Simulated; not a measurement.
Computed with DFT PBE, scalar-relativistic, plane waves, PAW. All cells share a 420 eV cutoff and Γ-centred k meshes spaced at most about 0.3 Å⁻¹ (about 0.25 or finer for metals, 2π included). No spin polarisation in the final relaxations.

Temperature and zero-point effects are left out. All come from trial cells, and lower structures may exist.

Question: Which of these relaxed structures of HfB4C is the lowest in energy?
1.

```xyz
6
Lattice="3.0529 0.0000 0.0000 -1.5264 2.6439 0.0000 0.0000 0.0000 6.6372" Properties=species:S:1:pos:R:3 pbc="T T T"
Hf    0.0000    0.0000    3.3186
B     0.0000    1.7626    5.0990
B     0.0000    1.7626    1.5381
B     1.5264    0.8813    5.0990
B     1.5264    0.8813    1.5381
C     0.0000    0.0000    0.0000
```

2.

```xyz
6
Lattice="0.0000 2.9543 2.9543 2.9543 0.0000 2.9543 2.9543 2.9543 0.0000" Properties=species:S:1:pos:R:3 pbc="T T T"
Hf    0.0000    0.0000    0.0000
B     3.6130    3.6130    3.6130
B     2.2956    3.6130    2.2956
B     2.2956    2.2956    3.6130
B     3.6130    2.2956    2.2956
C     1.4772    1.4772    1.4772
```

3.

```xyz
6
Lattice="3.0387 0.0000 0.0000 -1.5193 2.6316 0.0000 0.0000 0.0000 6.6944" Properties=species:S:1:pos:R:3 pbc="T T T"
Hf    0.0000    0.0000    0.0000
B     0.0000    0.0000    4.3779
B     1.5193    0.8772    4.8910
B     1.5193    0.8772    1.8034
B     0.0000    0.0000    2.3165
C     1.5193    0.8772    3.3472
```

Answer: 3. It has space group P-6m2 (No. 187); the next, 1, with space group P6/mmm (No. 191), lies 0.34 eV/atom higher. Counting B or C atoms around Hf (for each partner element, those within 1.25 times its shortest distance or 1.15 times the sum of covalent radii, where it is the nearest in units of that sum or under 1.3), the lowest has Hf 8 and the next has Hf 12. The lowest and the next both hold B–B nets. Even the lowest lies +0.32 eV/atom against the elements.

These runs have no spin–orbit coupling, which can matter for Hf. Cells relaxed within their symmetry can be saddle points. Some types were kept out of the candidates beforehand, so the set may lack a known form.

Time and hardware: 3 of the runs behind this (PBE cell relaxation; inputs of 6 atoms) took 35 to 73 s of wall time each, on one thread of Intel Xeon at 2.7 GHz. Launch command: `dft run input.yaml --threads 1 --pin off --max-ram 2560MiB --backend cpu --events-out ev --progress --plain --runs-dir out`. The hosts were shared with other jobs. The program was a development build.
